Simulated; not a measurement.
The alloy (Hf,Ti)O2 on the monoclinic HfO2 lattice, x the share of Ti, all cells relaxed with r2SCAN in a plane-wave code. No spin polarisation and no zero-point or thermal terms; whether a cell exists isn't addressed.

End members: HfO2 (x = 0) with 11.53 Å³ an atom and an HSE06 gap of 5.69 eV (Γ → Y₂); TiO2 (x = 1) with 9.67 Å³ and 3.84 eV (Γ → Y₂). An ordered cell: HfTiO4 (P2_1, 12 atoms, x = 0.500).

**Question.** What volume does Vegard's law give at x = 0.500, and how far is the ordered cell from it?

**Answer.** Lengths go as V^(1/3): 2.2591 and 2.1305 Å at the ends, so (1 − x) × 2.2591 + x × 2.1305 = 2.1948 Å and V = 10.57 Å³ an atom. The relaxed cell has 10.58 Å³, +0.1 % from Vegard's value.

**Question.** The HSE06 gap of that cell is 4.14 eV (Γ → Y₂). What bowing does it imply?

**Answer.** The straight line gives (1 − x) × 5.69 + x × 3.84 = 4.765 eV, so b = (4.765 − 4.14)/(x(1 − x)) = +0.625/0.2500 = 2.50 eV. It belongs to this ordering; a random alloy can bow more or less.

Spin-orbit coupling is left out, which matters wherever the heavy atoms make up the band edges.

The meshes of the hybrids are coarse, so their gaps aren't converged to the digits shown.

Timing: 12 timed runs behind this (inputs of 12 atoms) took 9.3 s to 2.5 min of wall time each (median 70 s), on one NVIDIA H100 GPU, with 2 threads of AMD EPYC 7R13 (Zen 3). Of these: r2SCAN relaxation (3 runs), 9.3 to 92 s each; HSE06 single point (3 runs), 90 s to 2.5 min each. This isn't a like-for-like benchmark. The hosts were shared, so the times are rough. The program was a development build.
